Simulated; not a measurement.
RhO2:

```
Rh O
1.0
     0.00000    2.39676    2.39676
     2.39676    0.00000    2.39676
     2.39676    2.39676    0.00000
Rh O
1 2
Direct
  0.00000 0.00000 0.00000
  0.25000 0.25000 0.25000
  0.75000 0.75000 0.75000
```

The cell comes from a database or a generator and needn't be the stable form of this composition.

- Program: an electronic-structure code
- Task: relaxation of cell and atoms
- Functional: PBE
- Potentials or basis: built-in PAW
- Cutoff: 420 eV (not typed: the program's choice for these potentials)
- k mesh: 10 × 10 × 10
- Occupations: fermi-dirac, width 0.05 eV
- Spin: no spin polarisation

At the start: volume 9.18 Å³/atom.

How do energy, volume and symmetry change on relaxing?

It ends after 9 steps and the volume is 9.86 Å³/atom (+7.5 %); space group Fm-3m (No. 225, to 0.05 Å).

The path:
| step | energy change (eV) | largest force (eV/Å) | volume (Å³) |
| --- | --- | --- | --- |
| 1 | 0.0000 | 0.0000 | 27.54 |
| 2 | -0.1100 | 0.0000 | 29.11 |
| 3 | -0.1124 | 0.0000 | 29.45 |
| 4 | -0.1123 | 0.0000 | 29.49 |
| 5 | -0.1279 | 0.0000 | 29.49 |
| 6 | -0.1277 | 0.0000 | 29.59 |
| 7 | -0.1281 | 0.0000 | 29.59 |
| 8 | -0.1280 | 0.0000 | 29.59 |
| 9 | -0.1283 | 0.0000 | 29.59 |

Final structure:
```xyz
3
Lattice="0.0000 2.4550 2.4550 2.4550 0.0000 2.4550 2.4550 2.4550 0.0000" Properties=species:S:1:pos:R:3 pbc="T T T"
Rh    0.0000    0.0000    0.0000
O     1.2275    1.2275    1.2275
O     3.6824    3.6824    3.6824
```

Caveat: the plane-wave basis is chosen anew once the cell has moved, so the energies of steps on either side of that aren't comparable; the pressure holds a Pulay correction of +0.9 GPa for the finite cutoff; an odd number of electrons without spin polarisation forces a metal; a magnetic or distorted state may lie lower.

Timing: the PBE cell relaxation behind this (3 atoms in its input) took 13 s of wall time on 2 threads of AMD EPYC 7571, with a peak memory of 0.39 GiB. The command was `dft run input.yaml --threads 2 --pin off --max-ram 5632MiB --backend cpu --events-out ev --progress --plain --runs-dir out`. The host was shared, so the time is rough. The program was a development build.
